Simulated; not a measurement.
# PdBr2, one cell by several methods

```xyz
3
Lattice="0.0000 3.3230 3.3230 3.3230 0.0000 3.3230 3.3230 3.3230 0.0000" Properties=species:S:1:pos:R:3 pbc="T T T"
Pd    0.0000    0.0000    0.0000
Br    1.6615    1.6615    1.6615
Br    4.9846    4.9846    4.9846
```

Atoms are numbered in the order listed.

The structure comes from a relaxation in the same program, started in the fluorite type, and has space group Fm-3m. Whether it is a known phase or the ground state wasn't checked.

Spin polarisation is left out, and whether a magnetic state lies lower isn't shown here.

All numbers are computed: DFT, PBE, PAW with the program's default frozen-core files, scalar-relativistic; DFT, PBE, all-electron PAW with datasets made for the crystal, scalar-relativistic; DFT, PBE, all-electron LAPW, scalar-relativistic.

For PAW: a Γ-centred 12×12×12 k mesh, Fermi–Dirac smearing of 0.03 eV, cutoff 420 eV, no spin polarisation. The crystal-made all-electron datasets (AE datasets) take a cutoff of 240 eV at this cell. LAPW targets a basis error of 0.5 meV/atom. The runs share mesh, smearing and spin set-up. Plane-wave (PAW) pressures include the program's estimate of the Pulay term.

Stress and pressure are positive in compression.

Levels count from the Fermi level.

| quantity | PAW | AE datasets | LAPW |
| --- | --- | --- | --- |
| pressure (GPa) | -0.02 | -0.04 | -0.04 |
| highest filled level at X (eV) | -0.440 | -0.441 | -0.441 |
| lowest empty level at X (eV) | 0.355 | 0.355 | 0.355 |
| highest filled level at Γ (eV) | -0.001 | -0.001 | -0.001 |
| lowest empty level at Γ (eV) | 2.499 | 2.499 | 2.499 |

PAW's pressure differs from the LAPW value by +0.02 GPa.

Time and hardware: 3 timed runs behind this (inputs of 3 atoms) took 21 to 65 s of wall time each, on one thread of Intel Xeon Platinum 8488C (Sapphire Rapids). Launch command: `dft run input.yaml --threads 1 --pin off --max-ram 3072MiB --backend cpu --events-out ev --progress --plain --runs-dir out`. The hosts were shared, so the times are rough. The program was a development build.
